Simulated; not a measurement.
# Calculated ³³S nuclear quadrupole resonance for Sn2S3

Cell: a COD entry, its atoms then relaxed with PBE in this cell.

Space group Pnma (No. 62); a = 8.8640, b = 3.7470, c = 14.0200 Å.

```
site  Wyckoff  site symmetry       x       y       z
 Sn1       4c            .m.  0.1663  0.2500  0.9478
 Sn5       4c            .m.  0.4902  0.7500  0.8303
  S9       4c            .m.  0.2891  0.2500  0.7857
 S13       4c            .m.  0.9806  0.7500  0.8919
 S17       4c            .m.  0.3426  0.7500  0.0059
```

One atom of each set is listed.

All values are calculated (DFT, r2SCAN, plane waves and PAW (field gradients read without the response of the frozen cores, which leaves them typically 4 to 6 % off), scalar-relativistic, 500 eV cutoff, Γ-centred 4×9×3 k-points, Fermi–Dirac smearing 0.05 eV), not measured.

³³S: I = 3/2, Q = -69.40 mb (year-2017 value). Static lattice, zero field.

Problem. Predict the zero-field ³³S lines of each site.

Solution. For I = 3/2 there is one line, ν = (|C_Q|/2)(1 + η²/3)^½.

```
site  atoms  V_zz (10²¹ V/m²)  C_Q (MHz)     η  line frequencies (MHz)
  S9      4              5.15      -8.64  0.08                    4.33
 S13      4             -3.85       6.47  0.25                    3.27
 S17      4             -5.43       9.12  0.95                    5.20
```

The largest force is 0.3 eV/Å, so the atoms aren't at the calculated equilibrium and relaxing them would move these values. Without spin–orbit coupling (the program notes it for Sn) the gradients can shift by some per cent, and by up to a factor of two, as the program warns.

The run took 3.1 min of wall time (3.2 min of CPU time) and 2.3 GiB at its peak, on 1 thread of Intel Xeon Platinum 8488C (Sapphire Rapids) (x86_64; 16 cores open to the job, memory cap 3.0 GiB, no GPU), a shared host with a load of 0.4 a core.
